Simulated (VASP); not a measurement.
# VASP 6.6.1, PBE single-point calculation, GaAs (distorted rocksalt)

INCAR

```
NSW = 0
NBANDS = 16
LWAVE = .FALSE.
EDIFF = 1E-7
PREC = Accurate
ISIF = 2
ISMEAR = -1
NELM = 120
LREAL = .FALSE.
LCHARG = .FALSE.
GGA = PE
LASPH = .TRUE.
IBRION = -1
SIGMA = 0.02
ENCUT = 520
```

KPOINTS

```
KPOINTS created by Atomic Simulation Environment
0
Gamma
6 6 6
0 0 0
```

POSCAR

```
Ga As
 1.0000000000000000
    -0.0195000000000000    2.6230000000000002    2.7664000000000000
     2.7088999999999999   -0.0207000000000000    2.7675999999999998
     2.7033000000000000    2.6185000000000000   -0.0151000000000000
 Ga  As
   1   1
Cartesian
  2.7071548100000000  0.0180649200000000  2.7400163200000001
  2.6792498400000002  2.6036117900000000  2.7686709899999999
```

VASP ran with the recommended PBE PAW datasets (18 valence electrons in the cell).

From OUTCAR

```
k-points           NKPTS =    112   k-points in BZ     NKDIM =    112   number of bands    NBANDS=     16

   NELECT =      18.0000    total number of electrons

   dimension x,y,z NGX =    28 NGY =   30 NGZ =   28
   dimension x,y,z NGXF=    56 NGYF=   60 NGZF=   56

  energy-cutoff  :      520.00
  volume of cell :       39.65
      direct lattice vectors                 reciprocal lattice vectors
    -0.019500000  2.623000000  2.766400000    -0.182762814  0.189721339  0.180305470
     2.708900000 -0.020700000  2.767600000     0.183690359 -0.188600478  0.180118932
     2.703300000  2.618500000 -0.015100000     0.184529025  0.190359708 -0.179191440

 k-points in reciprocal lattice and weights: KPOINTS created by Atomic Simulation Env
   0.00000000  0.00000000  0.00000000       0.005
   0.16666667 -0.00000000 -0.00000000       0.009
   0.33333333 -0.00000000 -0.00000000       0.009
   0.50000000 -0.00000000 -0.00000000       0.005
  -0.00000000  0.16666667  0.00000000       0.009
   0.16666667  0.16666667  0.00000000       0.009
   0.33333333  0.16666667 -0.00000000       0.009
   0.50000000  0.16666667  0.00000000       0.009
   ...

 E-fermi :   5.2142

 k-point     1 :       0.0000    0.0000    0.0000
  band No.  band energies     occupation
      1      -9.6982      2.00000
      2      -9.6917      2.00000
      3      -9.6761      2.00000
      4      -9.6726      2.00000
      5      -9.6689      2.00000
      6      -7.8882      2.00000
      7       4.7870      2.00000
      8       4.8951      2.00000
      9       5.2155      0.96735
     10       5.4590      0.00001
     11      11.7691      0.00000
     12      12.0896      0.00000
     13      12.3878      0.00000
     14      12.5650      0.00000
     15      12.7737      0.00000
     16      13.6670      0.00000

 k-point     2 :       0.1667   -0.0000   -0.0000
  band No.  band energies     occupation
      1      -9.7044      2.00000
      2      -9.6970      2.00000
      3      -9.6732      2.00000
      4      -9.6673      2.00000
      5      -9.6651      2.00000
      6      -7.5312      2.00000
      7       1.9523      2.00000
      8       5.0602      1.99909
      9       5.2798      0.07244
     10       7.1760      0.00000
     11      10.2045      0.00000
     12      10.7897      0.00000
     13      11.6398      0.00000
     14      12.8563      0.00000
     15      13.2364      0.00000
     16      13.4501      0.00000

 k-point     3 :       0.3333   -0.0000   -0.0000
  band No.  band energies     occupation
      1      -9.7190      2.00000
      2      -9.7097      2.00000
      3      -9.6757      2.00000
      4      -9.6529      2.00000
      5      -9.6509      2.00000
      6      -6.5435      2.00000
      7      -0.9064      2.00000
      8       5.1834      1.64677
      9       5.2885      0.04750
     10       7.7182      0.00000
     11       8.5894      0.00000
     12       9.0519      0.00000
     13      10.0476      0.00000
     14      14.5712      0.00000
     15      15.4455      0.00000
     16      15.6748      0.00000

 k-point     4 :       0.5000   -0.0000   -0.0000
  band No.  band energies     occupation
      1      -9.7268      2.00000
      2      -9.7163      2.00000
      3      -9.6777      2.00000
      4      -9.6463      2.00000
      5      -9.6422      2.00000
      6      -5.6832      2.00000
      7      -2.4303      2.00000
      8       5.2156      0.96415
      9       5.4797      0.00000
     10       7.5495      0.00000
     11       8.0569      0.00000
     12       8.4180      0.00000
     13       9.3414      0.00000
     14      17.1401      0.00000
     15      18.0706      0.00000
     16      18.6429      0.00000

 k-point     5 :      -0.0000    0.1667    0.0000
  band No.  band energies     occupation
      1      -9.7037      2.00000
      2      -9.6978      2.00000
      3      -9.6735      2.00000
      4      -9.6667      2.00000
      5      -9.6653      2.00000
      6      -7.5322      2.00000
      7       1.9442      2.00000
      8       5.1041      1.99188
      9       5.2466      0.32917
     10       7.1825      0.00000
     11      10.2023      0.00000
     12      10.7618      0.00000
     13      11.6603      0.00000
     14      12.8700      0.00000
     15      13.2182      0.00000
     16      13.4844      0.00000

 k-point     6 :       0.1667    0.1667    0.0000
  band No.  band energies     occupation
      1      -9.7259      2.00000
      2      -9.6891      2.00000
      3      -9.6808      2.00000
      4      -9.6627      2.00000
      5      -9.6608      2.00000
      6      -7.4236      2.00000
      7       2.5671      2.00000
      8       4.0523      2.00000
      9       4.4921      2.00000
     10       7.0705      0.00000
     11       9.3867      0.00000
     12      10.7374      0.00000
     13      12.5270      0.00000
     14      13.3286      0.00000
     15      14.8144      0.00000
     16      14.9475      0.00000

 k-point     7 :       0.3333    0.1667   -0.0000
  band No.  band energies     occupation
      1      -9.7488      2.00000
      2      -9.6955      2.00000
      3      -9.6799      2.00000
      4      -9.6547      2.00000
      5      -9.6502      2.00000
      6      -6.6508      2.00000
      7       0.3000      2.00000
      8       3.9218      2.00000
      9       4.1280      2.00000
     10       5.8753      0.00000
     11      10.1556      0.00000
     12      11.1073      0.00000
     13      11.6681      0.00000
     14      12.9051      0.00000
     15      16.2861      0.00000
     16      16.6684      0.00000

 k-point     8 :       0.5000    0.1667    0.0000
  band No.  band energies     occupation
      1      -9.7495      2.00000
      2      -9.7108      2.00000
      3      -9.6734      2.00000
      4      -9.6521      2.00000
      5      -9.6433      2.00000
      6      -5.5945      2.00000
      7      -1.8284      2.00000
      8       3.0827      2.00000
      9       4.4012      2.00000
     10       6.2644      0.00000
     11       9.7911      0.00000
     12      10.2659      0.00000
     13      11.9545      0.00000
     14      13.9437      0.00000
     15      17.8377      0.00000
     16      18.6446      0.00000

 k-point     9 :      -0.3333    0.1667    0.0000
  band No.  band energies     occupation
      1      -9.7309      2.00000
      2      -9.7176      2.00000
      3      -9.6708      2.00000
      4      -9.6512      2.00000
      5      -9.6496      2.00000
      6      -5.8450      2.00000
      7      -1.5608      2.00000
      8       2.7307      2.00000
      9       5.2548      0.23188
     10       7.3836      0.00000
     11       8.8706      0.00000
     12       9.6957      0.00000
     13      11.9672      0.00000
     14      14.7156      0.00000
     15      15.6127      0.00000
     16      17.8620      0.00000

 k-point    10 :      -0.1667    0.1667    0.0000
  band No.  band energies     occupation
      1      -9.7153      2.00000
      2      -9.7040      2.00000
      3      -9.6722      2.00000
      4      -9.6608      2.00000
      5      -9.6561      2.00000
      6      -6.9330      2.00000
      7       0.3444      2.00000
      8       3.5386      2.00000
      9       5.7488      0.00000
     10       8.6547      0.00000
     11       8.8845      0.00000
     12       9.4578      0.00000
     13      11.4698      0.00000
     14      13.4954      0.00000
     15      13.8452      0.00000
     16      16.3856      0.00000

 k-point    11 :      -0.0000    0.3333    0.0000
  band No.  band energies     occupation
      1      -9.7176      2.00000
      2      -9.7109      2.00000
      3      -9.6759      2.00000
      4      -9.6531      2.00000
      5      -9.6505      2.00000
      6      -6.5476      2.00000
      7      -0.9096      2.00000
      8       5.1886      1.56338
      9       5.2917      0.04061
     10       7.7249      0.00000
     11       8.5758      0.00000
     12       9.0499      0.00000
     13      10.0828      0.00000
     14      14.5984      0.00000
     15      15.5355      0.00000
     16      15.5649      0.00000

 k-point    12 :       0.1667    0.3333    0.0000
  band No.  band energies     occupation
      1      -9.7484      2.00000
      2      -9.6959      2.00000
      3      -9.6800      2.00000
      4      -9.6546      2.00000
      5      -9.6503      2.00000
      6      -6.6535      2.00000
      7       0.2978      2.00000
      8       3.9280      2.00000
      9       4.1210      2.00000
     10       5.8837      0.00000
     11      10.1586      0.00000
     12      11.1182      0.00000
     13      11.6434      0.00000
     14      12.9431      0.00000
     15      16.2677      0.00000
     16      16.6929      0.00000

 ...

  Total       -0.2589583      0.4154642     -0.3493929     -0.1764981     -0.0785799     -0.0688490
  in kB      -10.4638393     16.7878412    -14.1180678     -7.1318353     -3.1752115     -2.7820102
  external PRESSURE =      -2.5980220 kB  Pullay stress =       0.0000000 kB

 POSITION                                       TOTAL-FORCE (eV/Angst)
 -----------------------------------------------------------------------------------
      2.70715      0.01806      2.74002        -0.007816     -0.150923     -0.013138
      2.67925      2.60361      2.76867         0.007816      0.150923      0.013138
 -----------------------------------------------------------------------------------
    total drift:                                0.000199     -0.000408      0.000110

  FREE ENERGIE OF THE ION-ELECTRON SYSTEM (eV)
  ---------------------------------------------------
  free  energy   TOTEN  =        -7.6181903459 eV

  energy  without entropy=       -7.6155280425  energy(sigma->0) =       -7.61685919
```

```yaml
gap_between_bands_v_and_c_on_the_k_mesh: -3.11 eV (bands overlap: a metal)
least_direct_gap_on_the_k_mesh: 0.17 eV
pressure: -0.3 GPa
largest_force: 0.15 eV/Å
```

Band v is the last that the valence electrons fill when counted band by band, and c is the next.
